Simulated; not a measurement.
Theory: DFT PBE, scalar-relativistic, plane waves, PAW. All cells share a 420 eV cutoff and Γ-centred k meshes spaced at most about 0.3 Å⁻¹ (about 0.25 or finer for metals, 2π included). No spin polarisation.

Each guess is relaxed in cell and atoms at zero pressure, on a coarse mesh first where it starts far from rest and then on a converged one. The steps can't lower the symmetry of the start, but it can rise. Energies are static (0 K, no zero-point motion).

Two unrelaxed guesses for Zn3CdTe4:

A.

Space group P-4m2 (No. 115). a = 4.178 Å, b = 4.178 Å, c = 11.817 Å, α = 90.00°, β = 90.00°, γ = 90.00°
| atom | site | symmetry | x | y | z |
| --- | --- | --- | --- | --- | --- |
| Zn | 2e | 2mm. | 0.0000 | 0.0000 | 0.7500 |
| Zn | 1b | -4m2 | 0.5000 | 0.5000 | 0.0000 |
| Cd | 1c | -4m2 | 0.5000 | 0.5000 | 0.5000 |
| Te | 2g | 2mm. | 0.5000 | 0.0000 | 0.8750 |
| Te | 2g | 2mm. | 0.5000 | 0.0000 | 0.3750 |

B.

Space group Cmmm (No. 65). a = 8.356 Å, b = 11.817 Å, c = 4.178 Å, α = 90.00°, β = 90.00°, γ = 90.00°
| atom | site | symmetry | x | y | z |
| --- | --- | --- | --- | --- | --- |
| Zn | 4e | ..2/m | 0.2500 | 0.2500 | 0.0000 |
| Zn | 2c | mmm | 0.5000 | 0.0000 | 0.5000 |
| Cd | 2d | mmm | 0.0000 | 0.0000 | 0.5000 |
| Te | 4g | 2mm | 0.7500 | 0.0000 | 0.0000 |
| Te | 4j | m2m | 0.5000 | 0.7500 | 0.5000 |

Question: Do they relax into the same structure? If not, which is lower?

Answer: No. A ends lower, by 271 meV/atom. A: P-4m2 at 25.8 Å³/atom → P-4m2 at 31.1 Å³/atom; B: Cmmm at 25.8 Å³/atom → Cmmm at 25.2 Å³/atom. Counting Te atoms around Cd and Zn (those within 1.25 times the shortest such distance or 1.15 times the sum of covalent radii), the end of A has Zn 4, Cd 4 and the end of B has Zn 6, Cd 6. End of A. Conventional cell: a = 4.441 Å, c = 12.615 Å. Around Zn on a site of symmetry 2mm lie 4 Te at 2.68–2.69 Å; Cd is surrounded by 4 Te at 2.84 Å; around Te on its first site lie 4 Zn at 2.69 Å; 2 more sites not described. End of B. Conventional cell: a = 8.303 Å, b = 11.740 Å, c = 4.140 Å. Zn on a site of symmetry 2/m is surrounded by 6 Te at 2.93–2.94 Å; around Cd lie 6 Te at 3.00–3.01 Å; Te on a site of symmetry 2mm is surrounded by 4 Zn at 2.87–2.94 Å and 2 Cd at 3.00 Å; 2 more sites not described.

Ends held by symmetry can be saddle points. These runs have no spin–orbit coupling, which can matter for Te.
